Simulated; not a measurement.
# HfC (NiAs type): a single-point run

Aim: a sound single-point run of HfC (NiAs type). The structure is shown as the input types it.

Method: DFT PBEsol, scalar-relativistic, plane waves, PAW.

1 further run of the same task is left out (it didn't finish).

### 1 Starting point

The structure is hexagonal, space group P6_3/mmc (No. 194). The conventional cell has a = 3.233 Å, b = 3.233 Å, c = 5.719 Å, α = 90.00°, β = 90.00°, γ = 120.00°. Hf (site symmetry -3m) has 6 C at 2.35 Å as nearest neighbours. C (site symmetry -6m2) has 6 Hf at 2.35 Å as nearest neighbours.

As a file:

```cif
data_structure
_symmetry_space_group_name_H-M 'P 1'
_symmetry_Int_Tables_number 1
_cell_length_a 3.2332
_cell_length_b 3.2332
_cell_length_c 5.7188
_cell_angle_alpha 90.000
_cell_angle_beta 90.000
_cell_angle_gamma 120.000
_cell_volume 51.77
loop_
_atom_site_label
_atom_site_type_symbol
_atom_site_fract_x
_atom_site_fract_y
_atom_site_fract_z
_atom_site_occupancy
Hf1 Hf 0.00000 0.00000 0.00000 1
Hf2 Hf 0.00000 0.00000 0.50000 1
C1 C 0.33333 0.66667 0.25000 1
C2 C 0.66667 0.33333 0.75000 1
```

### 2 The calculation

input.yaml

```yaml
crystal:
  lattice:
    - [3.233208679079, -2.886743930876e-11, 0.0]
    - [-1.616604339514, 2.800040851833, 0.0]
    - [0.0, 0.0, 5.7187526075]
  atoms:
    - { symbol: Hf, position: [0.0, 0.0, 0.0] }
    - { symbol: Hf, position: [0.0, 0.0, 0.5] }
    - { symbol: C, position: [0.3333333333333, 0.6666666666667, 0.25] }
    - { symbol: C, position: [0.6666666666667, 0.3333333333333, 0.75] }
basis:
  ecutwfc: 420
  ecutrho_ratio: 4
kpoints:
  mp_grid: { grid: [1, 1, 1] }
hamiltonian:
  xc: pbesol
scf:
  occupations: { method: gaussian, width: 0.05 }
  max_iter: 60
output:
  forces: true
  stress: true
```

The run is started by

```bash
dft run input.yaml --threads 4 --pin off --max-ram 4096MiB --backend cpu --events-out ev --progress --plain --runs-dir out
```

What happens when this is run?

This run ends as converged. It gives a pressure of 22 GPa, which is large; a structure far from rest gives such values too, whatever the setting.

The suspect setting: kpoints.mp_grid.grid is [1, 1, 1]. Band dispersion is ignored when only one k-point is used.

To check: set kpoints.mp_grid.grid to [10, 10, 6].

Cost: of two timed runs behind this (inputs of 4 atoms), the shorter took 0.7 s of wall time and the longer 12 s, on 4 threads of Arm Neoverse N1. Among them: PBEsol single point, 12 s. The hosts were shared, and the program was a development build.
